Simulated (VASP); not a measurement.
Input of a VASP 6.6.1 run:

Contents of INCAR:

```
SYSTEM = KS
ALGO = Fast
DIPOL = 0.5 0.5 0.289
EDIFF = 1E-6
ENCUT = 520
GGA = PE
IDIPOL = 3
ISIF = 2
ISMEAR = 0
LASPH = .True.
LCHARG = .False.
LDIPOL = .True.
LREAL = .False.
LWAVE = .False.
NBANDS = 14
NELM = 100
PREC = Accurate
SIGMA = 0.1
```

The input KPOINTS:

```
k-points
0
Gamma
  18 18 1
  0 0 0
```

The input POSCAR:

```
KS
1.0
    3.4298204046      0.0000000000      0.0000000000
   -1.7149102023      2.9703116008      0.0000000000
    0.0000000000      0.0000000000     29.4036341257
K S
1 1
Direct
    0.0000000000      0.0000000000      0.3370130385
    0.0000000000      0.0000000000      0.2411467879
```

Potentials or basis: VASP PAW PBE potentials, release 64 (K_sv, S).

Launch:

```console
$ cat potpaw_PBE.64/K_sv/POTCAR potpaw_PBE.64/S/POTCAR > POTCAR
$ mpirun -np 1 vasp_std > vasp.out
```

Question: Predict the band gap on the k mesh.

Answer: None (metal or under the smearing width).

Question: Predict the largest force.

Answer: 0.013 eV/Å.

Forces in eV/Å, atoms in the order of the input:
```
K    0.000  0.000  0.013
S    0.000  0.000 -0.013
```

Run time: the PBE single point behind this (2 atoms in its input) took 5.9 min of wall time on one MPI rank of Intel Xeon 6975P-C (Granite Rapids). The host was shared with other jobs.
